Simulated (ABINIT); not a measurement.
# TePt (F-43m) in ABINIT: a series of runs, part 2 of 2

ABINIT 10.8.3 (patched build). The steps go on from the part before.

### Step 3. Band structure, PBEsol

The input, run.abi:

```
# Datasets: ground state, then fixed potential
ndtset 2

# Pseudopotentials
pp_dirpath "./"
pseudos "Pt.GGA_PBE-JTH.xml, Te.GGA_PBE-JTH.xml"

# Structure
acell 3*1.0
rprim
     0.0000000000     6.1322416823     6.1322416823
     6.1322416823     0.0000000000     6.1322416823
     6.1322416823     6.1322416823     0.0000000000
ntypat 2
znucl 78 52
natom 2
typat 1 2
xred
     0.0000000000     0.0000000000     0.0000000000
     0.2500000000     0.2500000000     0.2500000000

# Plane-wave basis
ecut 19.0
pawecutdg 38.0
pawxcdev 0

# Exchange and correlation
ixc -116133

# Bands and occupations
occopt 3
tsmear 0.05 eV

# SCF cycle
nstep 100

# Output
iomode 3
prtwf 0
prteig 0
prtebands 0
enunit 1
prtden1 1

# Dataset 1
kptopt1 1
ngkpt1 7 7 7
nshiftk1 1
shiftk1 0.0 0.0 0.0
nband1 12
tolvrs1 1.0e-9

# Dataset 2: bands along G-X-W-K-G-L-U-W-L-K
iscf2 -2
getden2 1
nband2 18
nbdbuf2 4
tolwfr2 1.0e-11
kptopt2 -9
ndivsm2 5
prteig2 1
kptbounds2
     0.0000000000     0.0000000000     0.0000000000
     0.5000000000     0.0000000000     0.5000000000
     0.5000000000     0.2500000000     0.7500000000
     0.3750000000     0.3750000000     0.7500000000
     0.0000000000     0.0000000000     0.0000000000
     0.5000000000     0.5000000000     0.5000000000
     0.6250000000     0.2500000000     0.6250000000
     0.5000000000     0.2500000000     0.7500000000
     0.5000000000     0.5000000000     0.5000000000
     0.3750000000     0.3750000000     0.7500000000
```

Potentials or basis: JTH PAW PBE v2.0.

Launch:

```bash
abinit run.abi > log 2>&1
```

It converged, with:

```
Free energy                                           : -962.6556 eV
Pressure                                              : -12.6 GPa
Band gap on the k mesh                                : none (metal or under the smearing width)
Valence electrons inside the program's atomic spheres : Pt 8.39; Te 2.99
```

Levels at the corners of the path, in eV from the Fermi level:
```
point  band 5  band 6  band 7  band 8  band 9  band 10  band 11  band 12
    Γ   -2.01   -2.01    0.82    1.75    1.75     1.75     5.57     5.57
    X   -1.92   -1.89   -1.81   -0.84   -0.84     3.68     3.85     8.73
    W   -2.12   -1.83   -1.56   -1.42   -0.38     4.49     5.70     6.50
    K   -2.20   -1.94   -1.57   -1.03   -0.32     3.81     5.13     7.97
    Γ   -2.01   -2.01    0.82    1.75    1.75     1.75     5.57     5.57
    L   -1.94   -1.94   -1.82    0.59    0.59     2.22     6.45     6.45
    U   -2.20   -1.94   -1.57   -1.03   -0.32     3.81     5.13     7.97
    W   -2.12   -1.83   -1.56   -1.42   -0.38     4.49     5.70     6.50
    L   -1.94   -1.94   -1.82    0.59    0.59     2.22     6.45     6.45
    K   -2.20   -1.94   -1.57   -1.03   -0.32     3.81     5.13     7.97
```

Caveat: the PAW data sets were made with another functional, which shifts forces and pressure a little; spin-orbit coupling is left out, which moves the levels of the heavy elements.

### Step 4. Band structure, BLYP

run.abi, as its differences from that of step 3:

```diff
@@ -27,3 +27,3 @@
 # Exchange and correlation
-ixc -116133
+ixc -106131
```

Launch:

```bash
abinit run.abi > log 2>&1
```

It converged, with:

- Free energy: -958.8051 eV
- Pressure: -6.6 GPa
- Band gap on the k mesh: none (metal or under the smearing width)
- Valence electrons inside the program's atomic spheres: Pt 8.42; Te 3.02

Levels at the corners of the path, in eV from the Fermi level:
| point | band 6 | band 7 | band 8 | band 9 | band 10 | band 11 |
| --- | --- | --- | --- | --- | --- | --- |
| Γ | -2.02 | 0.85 | 1.71 | 1.71 | 1.71 | 5.67 |
| X | -1.89 | -1.82 | -0.83 | -0.83 | 3.72 | 4.04 |
| W | -1.84 | -1.51 | -1.43 | -0.39 | 4.44 | 5.88 |
| K | -1.95 | -1.57 | -1.02 | -0.32 | 3.85 | 5.24 |
| Γ | -2.02 | 0.85 | 1.71 | 1.71 | 1.71 | 5.67 |
| L | -1.95 | -1.81 | 0.57 | 0.57 | 2.27 | 6.56 |
| U | -1.95 | -1.57 | -1.02 | -0.32 | 3.85 | 5.24 |
| W | -1.84 | -1.51 | -1.43 | -0.39 | 4.44 | 5.88 |
| L | -1.95 | -1.81 | 0.57 | 0.57 | 2.27 | 6.56 |
| K | -1.95 | -1.57 | -1.02 | -0.32 | 3.85 | 5.24 |

Caveat: the PAW data sets were made with another functional, which shifts forces and pressure a little; spin-orbit coupling is left out, which moves the levels of the heavy elements.

### Step 5. Band structure, AM05

run.abi, as its differences from that of step 4:

```diff
@@ -27,3 +27,3 @@
 # Exchange and correlation
-ixc -106131
+ixc -120135
```

Potentials or basis: JTH PAW PBE v2.0.

Launch:

```bash
abinit run.abi > log 2>&1
```

run.abo:

```text
.Version 10.8.3 of ABINIT
 DATASET    1 : space group F-4 3 m (#216); Bravais cF (face-center cubic)
================================================================================
 Values of the parameters that define the memory need for DATASET  1.
     intxc =       0    ionmov =       0      iscf =      17    lmnmax =      18
     lnmax =       6     mgfft =      36  mpssoang =       3    mqgrid =    3001
     natom =       2  nloc_mem =       2    nspden =       1   nspinor =       1
    nsppol =       1      nsym =      24    n1xccc =       1    ntypat =       2
    occopt =       3   xclevel =       2
       mpw =        1841          nfft =       46656          nkpt =          20
 PAW method is used; the additional fine FFT grid is defined by:
   mgfftf=        50    nfftf =    125000
================================================================================
================================================================================

 DATASET    2 : space group F-4 3 m (#216); Bravais cF (face-center cubic)
[... 1313 lines left out ...]
  -3.61514    0.55896    1.90393    4.83065    5.07293    5.58947    7.83772    9.94929
  10.71013   11.01542

== END DATASET(S) ==============================================================
================================================================================

 -outvars: echo values of variables after computation  --------
            acell      1.0000000000E+00  1.0000000000E+00  1.0000000000E+00 Bohr
           etotal1    -3.5356630977E+01
            fcart1     4.4459116630E-48 -6.8608811902E-31 -4.4459116630E-48
                      -4.4459116630E-48  6.8608811902E-31  4.4459116630E-48
            rprim      0.0000000000E+00  6.1322416823E+00  6.1322416823E+00
                       6.1322416823E+00  0.0000000000E+00  6.1322416823E+00
                       6.1322416823E+00  6.1322416823E+00  0.0000000000E+00
           strten1     4.1130576152E-04  4.1130576152E-04  4.1130576152E-04
                       0.0000000000E+00  0.0000000000E+00  0.0000000000E+00
           xangst      0.0000000000E+00  0.0000000000E+00  0.0000000000E+00
                       1.6225212739E+00  1.6225212739E+00  1.6225212739E+00
             xred      0.0000000000E+00  0.0000000000E+00  0.0000000000E+00
                       2.5000000000E-01  2.5000000000E-01  2.5000000000E-01
 Calculation completed.
```

What came out:

| Property | Result |
| --- | --- |
| Free energy | -962.1029 eV |
| Pressure | -12.1 GPa |
| Band gap on the k mesh | none (metal or under the smearing width) |
| Valence electrons inside the program's atomic spheres | Pt 8.40; Te 2.99 |

Levels at the corners of the path, in eV from the Fermi level:
```
point  band 4  band 5  band 6  band 7  band 8  band 9  band 10  band 11  band 12  band 13
    Γ   -3.74   -2.02   -2.02    0.88    1.73    1.73     1.73     5.60     5.60     5.60
    X   -3.08   -1.91   -1.90   -1.82   -0.84   -0.84     3.72     3.95     8.88    10.16
    W   -3.07   -2.13   -1.84   -1.54   -1.43   -0.38     4.48     5.80     6.57     7.42
    K   -3.22   -2.20   -1.95   -1.58   -1.02   -0.32     3.85     5.20     8.12     8.36
    Γ   -3.74   -2.02   -2.02    0.88    1.73    1.73     1.73     5.60     5.60     5.60
    L   -3.52   -1.95   -1.95   -1.82    0.58    0.58     2.27     6.50     6.50     7.74
    U   -3.22   -2.20   -1.95   -1.58   -1.02   -0.32     3.85     5.20     8.12     8.36
    W   -3.07   -2.13   -1.84   -1.54   -1.43   -0.38     4.48     5.80     6.57     7.42
    L   -3.52   -1.95   -1.95   -1.82    0.58    0.58     2.27     6.50     6.50     7.74
    K   -3.22   -2.20   -1.95   -1.58   -1.02   -0.32     3.85     5.20     8.12     8.36
```

Caveat: the PAW data sets were made with another functional, which shifts forces and pressure a little; spin-orbit coupling is left out, which moves the levels of the heavy elements.

### Step 6. Overview

```csv
level,gap on the mesh (eV),pressure (GPa)
LDA,none,-13.9
PBEsol,none,-12.6
BLYP,none,-6.6
AM05,none,-12.1
```

Alike in all rows: task band structure; potentials or basis JTH PAW PBE v2.0; no spin polarisation; cell as given; k mesh 7 × 7 × 7; cutoff (eV) 517; smearing fermi-dirac 0.05 eV.

Every run on the cell as given and a fine mesh finds a metal. The pressure there spans -13.9 GPa (LDA) to -6.6 GPa (BLYP); a positive pressure means that this level wants a larger cell, a negative one a smaller.

Caveats: the PAW data sets were made with another functional, which shifts forces and pressure a little; spin-orbit coupling is left out, which moves the levels of the heavy elements.

Total energies depend on the potentials used, so only differences within one code and one set of settings carry meaning.
